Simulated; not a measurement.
The elements of this relaxed trial crystal are hidden behind letters.

```
lattice vectors (Å)
   5.5112    0.0000    0.0000
   0.0000    5.5112    0.0000
   0.0000    0.0000    5.5112
fractional positions
X 0.0000 0.5000 0.5000
X 0.5000 0.0000 0.5000
X 0.5000 0.5000 0.0000
Z 0.0000 0.0000 0.0000
Q 0.7724 0.7724 0.2276
Q 0.7724 0.2276 0.7724
Q 0.2276 0.7724 0.7724
Q 0.2276 0.2276 0.2276
```

The calculation used an electronic-structure code, DFT PBE, scalar-relativistic, plane waves, PAW. Settings of the last relaxation (8-atom cell): 420 eV, 8×8×8 k points, Gaussian smearing of 0.02 eV, no spin polarisation.

```
Space group                              : P-43m (No. 215)
Conventional cell                        : a = 5.511 Å
Volume per atom                          : 20.92 Å³
Density                                  : 5.15 g/cm³
Formation energy                         : −0.156 eV/atom
Gap on the 8×8×8 mesh of the 8-atom cell : 0.54 eV
```

Energies are uncorrected and count from the elements' standard states at the same level.

Problem. X is a p-block element of period 4, Z is a p-block element of period 2 and Q is a p-block element of period 4. Which elements are they?

Solution. X = Ga, Z = B, Q = As, so the formula is Ga3BAs4. Density times volume gives a mean mass of 5.15 × 20.92/1.6605 = 64.9 u per atom, and this set has 65.0 u. Ga is surrounded by 4 As at 2.47 Å; B is surrounded by 4 As at 2.17 Å; around As lie 1 B at 2.17 Å and 3 Ga at 2.47 Å. Other sets within the hints have nearly the same mass, so mass alone doesn't settle it; this one was computed.

Kohn–Sham gaps at this level usually fall short of measured ones. A later test with randomly moved atoms came back to the same energy, though modes that don't fit the test's cell weren't probed. Another cell of the same search, in Pmn2_1, lies 44 meV/atom lower, so this cell isn't the stable form at this level.

Run times: 3 of the runs behind this (PBE cell relaxation; inputs of 8 to 16 atoms) needed 9.9 s to 13 min of wall time each, on one thread of Intel Xeon 6975P-C (Granite Rapids). Launch command: `dft run input.yaml --threads 1 --pin off --max-ram 2560MiB --backend cpu --events-out ev --progress --plain --runs-dir out`. The hosts were shared with other jobs. The program was a development build.
